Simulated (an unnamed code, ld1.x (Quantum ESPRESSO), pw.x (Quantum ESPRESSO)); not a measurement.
lanthanum: does the PAW potential hold in the solid?

- Element: lanthanum
- Generator: ld1.x (Quantum ESPRESSO) 7.5
- Type: PAW
- Functional: PBE
- Relativity: scalar-relativistic
- Frozen core: [Kr] 4d10
- Valence charge: 11
- Reference configuration: 4f0 5s2 5p6 5d1 6s1.5 6p0.5
- Partial waves: 5s (bound): rcut 2.60, rcutus 3.00 bohr; 6s (bound): rcut 2.60, rcutus 3.00 bohr; 5p (bound): rcut 3.25, rcutus 3.45 bohr; 6p (bound): rcut 3.25, rcutus 3.45 bohr; 5d (bound): rcut 3.25, rcutus 3.55 bohr; 5d channel at 0.05 Ry: rcut 3.25, rcutus 3.55 bohr; 4f (bound, empty): rcut 1.65, rcutus 2.10 bohr; 4f channel at 2.1 Ry: rcut 1.65, rcutus 2.10 bohr
- Local potential: all-electron potential smoothed inside 3.45 bohr (lloc = -2)
- Core correction: Bessel-smoothed model core inside 1.14 bohr
- Augmentation charge: BESSEL, radius 1.75 bohr

Atomic tests: cutoffs needed: 10 Ry and 15 Ry (the cutoffs (Ry, on a coarse ladder) from which the occupation-weighted sum of valence levels, in a spherical-Bessel basis at the reference potential, stays within 10 and 1 mRy of its value at 400 Ry) The cutoffs count occupied waves only; the empty 4f level needs 25 Ry at the loose tolerance.; ghost test: no extra level below or beside the all-electron valence levels (s, p, d, f tested) (spherical-Bessel basis up to 400 Ry, 20 bohr box); configuration tests: test run stopped at test 4 of 7 (negative rho).

Crystal test: diamond La in pw.x 7.5, no spin, 8³ k-points, Fermi–Dirac smearing 0.01 Ry, cutoffs 40/320 Ry. The lattice is a test structure that the element need not adopt, and mesh and smearing are coarse.

pw.x input:

```
&control
  calculation='scf', prefix='x', pseudo_dir='./', outdir='./tmp', tstress=.true., disk_io='none'
/
&system
  ibrav=0, nat=2, ntyp=1, ecutwfc=40, ecutrho=320, nbnd=20,
  occupations='smearing', smearing='fd', degauss=0.01
/
&electrons
  conv_thr=1e-09, mixing_beta=0.4, electron_maxstep=70
/
ATOMIC_SPECIES
La 1.0 La.UPF
CELL_PARAMETERS angstrom
  0.00000000 3.35067188 3.35067188
  3.35067188 0.00000000 3.35067188
  3.35067188 3.35067188 0.00000000
ATOMIC_POSITIONS crystal
La 0.0000 0.0000 0.0000
La 0.2500 0.2500 0.2500
K_POINTS automatic
8 8 8 0 0 0
```

```bash
pw.x < La.scf.in > La.scf.out
```

Question: How does the run end?

Answer: It converges; the pressure is 4.55 GPa against -0.03 GPa from all-electron LAPW. The largest radius (3.55 bohr) exceeds half the bond length (2.74 bohr), so the spheres overlap, which is one possible source of error among others. This is a poor potential for the solid. Atomic configuration tests: test run stopped at test 4 of 7 (negative rho). The log shows:

```
     number of k points=    29  Fermi-Dirac smearing, width (Ry)=  0.0100
     iteration #  1     ecut=    40.00 Ry     beta= 0.40
     total energy              =    -916.21839746 Ry
     estimated scf accuracy    <       0.11061263 Ry
     iteration #  2     ecut=    40.00 Ry     beta= 0.40
     total energy              =    -916.25332151 Ry
     estimated scf accuracy    <       0.00805735 Ry
     iteration #  3     ecut=    40.00 Ry     beta= 0.40
     c_bands:  1 eigenvalues not converged
     total energy              =    -916.27169304 Ry
     estimated scf accuracy    <       0.01698294 Ry
     iteration #  4     ecut=    40.00 Ry     beta= 0.40
     total energy              =    -916.27955397 Ry
     estimated scf accuracy    <       0.01617458 Ry
     [... 12 iterations left out ...]
     iteration # 17     ecut=    40.00 Ry     beta= 0.40
     total energy              =    -916.28655171 Ry
     estimated scf accuracy    <       0.00000003 Ry
     iteration # 18     ecut=    40.00 Ry     beta= 0.40
     total energy              =    -916.28655172 Ry
     estimated scf accuracy    <       0.00000004 Ry
     iteration # 19     ecut=    40.00 Ry     beta= 0.40
     total energy              =    -916.28655173 Ry
     estimated scf accuracy    <       0.00000002 Ry
     iteration # 20     ecut=    40.00 Ry     beta= 0.40
     the Fermi energy is     9.2148 ev
!    total energy              =    -916.28655174 Ry
     estimated scf accuracy    <          8.8E-10 Ry
     smearing contrib. (-TS)   =      -0.01095667 Ry
     The total energy is F=E-TS. E is the sum of the following terms:
     one-electron contribution =     -18.76454291 Ry
     hartree contribution      =      34.28070988 Ry
     xc contribution           =    -146.43163181 Ry
     ewald contribution        =    -102.94026836 Ry
     one-center paw contrib.   =    -682.41986186 Ry
     convergence has been achieved in  20 iterations
          total   stress  (Ry/bohr**3)                   (kbar)     P=       45.47
     Message from routine punch:
     Nothing written, as per user request (disk_io='none')
```

Cost: one of the runs behind this needed 2 s on one thread of Arm Neoverse V1. The machine was shared with other jobs.
